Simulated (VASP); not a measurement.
Fe3Cl:

```
Fe Cl
1.0
     0.00000    3.42700    3.42700
     3.42700    0.00000    3.42700
     3.42700    3.42700    0.00000
Fe Cl
3 1
Direct
  0.75000 0.75000 0.75000
  0.25000 0.25000 0.25000
  0.00000 0.00000 0.00000
  0.50000 0.50000 0.50000
```

The cell was built by a generator and needn't be a form met in nature.

```yaml
Program: VASP 6.6.1
Task: relaxation of cell and atoms
Functional: RPBE
Potentials_or_basis: VASP PAW PBE potentials, release 64 (Fe, Cl)
Cutoff: 600 eV
k_mesh: 7 × 7 × 7
Occupations: gaussian, width 0.05 eV
Spin: collinear spin, ferromagnetic start
Starting_moments: "[3.0, 3.0, 3.0, 0.0] μB"
```

At the start: pressure -13.5 GPa; volume 20.12 Å³/atom.

Q: Where does the relaxation end?

A: Over 5 steps the energy falls by 351.6 meV/atom and the volume is 13.91 Å³/atom (-30.9 %); space group Fm-3m (No. 225, to 0.05 Å); moment 8.16 μB per cell.

The path:
```
step  energy change (eV)  largest force (eV/Å)  pressure (GPa)  volume (Å³)
   1              0.0000                0.0000          -13.47        80.50
   2             -1.2485                0.0000           -6.60        62.35
   3             -1.3982                0.0000           -1.96        56.94
   4             -1.4040                0.0000            1.06        55.00
   5             -1.4063                0.0000            0.06        55.66
```

Final structure:
```
Fe Cl
1.0
     0.00000    3.03043    3.03043
     3.03043    0.00000    3.03043
     3.03043    3.03043    0.00000
Fe Cl
3 1
Direct
  0.75000 0.75000 0.75000
  0.25000 0.25000 0.25000
  0.00000 0.00000 0.00000
  0.50000 0.50000 0.50000
```

Caveat: the volume moved by over 15 % at a fixed basis, so the end points are rough; the PAW data sets were made with another functional, which shifts forces and pressure a little; only a ferromagnetic start was run, and an antiferromagnetic order may lie lower in energy.

Cost: the RPBE cell relaxation behind this (4 atoms in its input) took 3.5 min on one MPI rank of Intel Xeon 6975P-C (Granite Rapids). Launch command: `mpirun -np 1 vasp_std > vasp.out`. The host was shared, so the time is rough.
